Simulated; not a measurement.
**KBiS2: a single-point run**

The task is a single-point run on KBiS2. The structure is shown as the input types it. The cell is built on a prototype (ordering on rocksalt) and needn't be the phase found in nature.

Program: an electronic-structure code. Level of theory: density functional or hybrid calculation with the settings of its input, plane waves (as first typed). These are calculated values, not measurements.

1 further run of the same task is left out (for a known fault of the program).

## 1. The structure to begin with

It takes space group R-3m (No. 166, trigonal). The conventional cell has a = 4.129 Å, b = 4.129 Å, c = 22.181 Å, α = 90.00°, β = 90.00°, γ = 120.00°. Around K (site symmetry -3m) lie 6 S at 3.19 Å. Bi (site symmetry -3m) has 6 S at 2.85 Å as nearest neighbours. Around S (site symmetry 3m) lie 3 Bi at 2.85 Å and 3 K at 3.19 Å.

The input asks for a charge of +2 e on the cell.

Structure file:

```
CELL_PARAMETERS angstrom
2.06464 1.19202 7.39364
-2.06464 1.19202 7.39364
0.00000 -2.38404 7.39364
ATOMIC_POSITIONS crystal
K 0.00000 0.00000 0.00000
Bi 0.50000 0.50000 0.50000
S 0.23748 0.23748 0.23748
S 0.76252 0.76252 0.76252
```

## 2. Running it

input.yaml

```yaml
crystal:
  lattice:
    - [2.0646357628, 1.1920180134, 7.3936374588]
    - [-2.0646357628, 1.1920180134, 7.3936374588]
    - [0.0, -2.3840360268, 7.3936374588]
  atoms:
    - { symbol: K, position: [1.0, 0.0, 0.0] }
    - { symbol: Bi, position: [0.5, 0.5, 0.5] }
    - { symbol: S, position: [0.2374783499, 0.2374783499, 0.2374783499] }
    - { symbol: S, position: [0.7625216501, 0.7625216501, 0.7625216501] }
kpoints:
  mp_grid: { grid: [6, 6, 6] }
hamiltonian:
  xc: pbe
scf:
  occupations: { method: fixed }
  n_extra_bands: 5
  max_iter: 50
output:
  forces: true
  stress: true
  eigenvalues: true
total_charge: 2
```

Run with:

```sh
$ dft run input.yaml --threads 4 --pin off --max-ram 3686MiB --backend cpu --events-out ev --progress --plain --runs-dir out
```

**Question.** How will this run end, and is anything wrong with its input?

The program finished normally, with warnings (metallic iterate). Convergence says nothing about whether the input makes sense.

The suspect setting: total_charge is 2. With this charge the calculation describes a differently charged system.

The test: delete total_charge (the default then holds).

Of two timed runs behind this (inputs of 4 atoms), the shorter took 1.6 s of wall time and the longer 1.7 s, on 4 threads of Arm Neoverse V1. For example: PBE single point, 1.7 s. The hosts were shared, and the program was a development build.
